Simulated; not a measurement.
NiAs-type BaO

Computed with an electronic-structure code (plane waves, PAW, 420 eV cutoff): PBEsol, scalar-relativistic, no spin polarisation, 10×10×6 k-mesh, Gaussian smearing of 0.05 eV; PAW files: the program's generated set soft_2.

```
Ba O
1.0
     3.77236    0.00000    0.00000
    -1.88618    3.26696    0.00000
     0.00000    0.00000    6.64395
Ba O
2 2
Cartesian
  0.0000 0.0000 0.0000
  0.0000 0.0000 3.3220
  0.0000 2.1780 1.6610
  1.8862 1.0890 4.9830
```

This is a trial structure: the heavier alkaline earths' oxides and chalcogenides take the rock-salt structure.

The cell above was scaled in volume, and shape and atoms were relaxed at each volume within its symmetry. Energies are counted from the cell above.

The cell is relaxed to zero pressure at this level.

```tsv
V (Å³/atom)	ΔE (meV/atom)	P (GPa)	gap on the mesh (eV)
19.65	8.2	3.3	2.20
20.06	2.0	1.6	2.22
20.47	0.0	0.0	2.25
20.88	1.8	-1.4	2.27
21.29	?	?	?
```

Q: Fill in the withheld row.

A: ΔE (meV/atom): 7.1, P (GPa): -2.7, gap on the mesh (eV): 2.28.

Q: What do the points give for the equilibrium volume, the bulk modulus and its pressure derivative (third-order Birch–Murnaghan)?

A: V0 = 20.47 Å³/atom, B0 = 74 GPa, B0′ = 4.4.

B0·V0 = 74.1 GPa × 20.47 Å³ = 9.47 eV/atom sets the scale: near the minimum ΔE ≈ ½ B0 V0 x², with x = V/V0 − 1, and a pressure of 0.7 GPa squeezes the volume by about 1 %. At the ends of the curve: x = −4.0 % predicts 7.6 meV/atom and the run gives 8.2; x = +4.0 % predicts 7.6 meV/atom and the run gives 7.1. The curve is steeper than the parabola on the compressed side and flatter on the expanded side: the bulk modulus rises with pressure.

Kohn–Sham gaps of semilocal functionals lie under measured ones, often by a third or more. Spin–orbit coupling, which matters for such heavy elements, is left out.

Wall times with 4 atoms in the input, where recorded: PBEsol fixed-volume relaxation (4 runs), 12 to 13 s each; PBEsol single point, 14 s. They ran on 4 threads (processor not recorded). This isn't a like-for-like benchmark. The program was a development build.
